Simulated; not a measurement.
Level of theory: DFT PBE, scalar-relativistic, plane waves, PAW. Settings of the last relaxation (10-atom cell): 420 eV, 12×12×2 k points, Gaussian smearing of 0.02 eV, no spin polarisation.

The zero of energy is the elements' standard structures at the same level; no fitted shifts are applied. The references include black phosphorus.

**Question.** Propose a candidate for a trigonal semiconductor made of P and Si, with a gap near 1.1 eV, a formation energy near −0.10 eV/atom and about 24 Å³ per atom, in a cell of 10 atoms.

**Answer.** Si₂P₃, space group P-3m1 (No. 164). Si on its first site has 3 P at 2.26 Å and 1 Si at 2.35 Å; around Si on its second site lie 3 P at 2.26 Å and 1 Si at 2.35 Å; P on its first site is surrounded by 3 P at 2.35 Å; P on its second site is surrounded by 3 Si at 2.26 Å; 1 more site not described.

```cif
data_structure
_symmetry_space_group_name_H-M 'P-3m1'
_symmetry_Int_Tables_number 164
_cell_length_a 3.4969
_cell_length_b 3.4969
_cell_length_c 22.8407
_cell_angle_alpha 90.000
_cell_angle_beta 90.000
_cell_angle_gamma 120.000
_cell_volume 241.89
loop_
_atom_site_label
_atom_site_type_symbol
_atom_site_symmetry_multiplicity
_atom_site_Wyckoff_symbol
_atom_site_fract_x
_atom_site_fract_y
_atom_site_fract_z
_atom_site_occupancy
Si1 Si 2 d 0.66667 0.33333 0.36522 1
Si2 Si 2 d 0.66667 0.33333 0.26244 1
P1 P 2 d 0.33333 0.66667 0.02625 1
P2 P 2 d 0.33333 0.66667 0.41011 1
P3 P 2 c 0.00000 0.00000 0.21755 1
```

| Item | Value |
| --- | --- |
| Volume per atom | 24.2 Å³ |
| Density | 2.0 g/cm³ |
| Energy over the elements | −0.102 eV/atom |
| Gap on the 12×12×2 mesh of the 10-atom cell | 1.10 eV |

The structure comes from a proposed guess, relaxed at this level; another structure or a mixture of phases may lie lower. Other answers may fit too; this one was computed.

Weakly bound directions are ill-defined at this level, which has no dispersion term. Kohn–Sham gaps at this level usually fall short of measured ones. The reference form of P is held partly by dispersion forces, which this level lacks. A later test with randomly moved atoms came back to the same energy, though modes that don't fit the test's cell weren't probed.

Cost: 3 of the runs behind this (PBE cell relaxation; inputs of 10 atoms) took 29 s to 9.9 min of wall time each, on one thread of Intel Xeon at 2.5 GHz (Skylake/Cascade Lake). Launch command: `dft run input.yaml --threads 1 --pin off --max-ram 2560MiB --backend cpu --events-out ev --progress --plain --runs-dir out`. The hosts were shared, and the program was a development build.
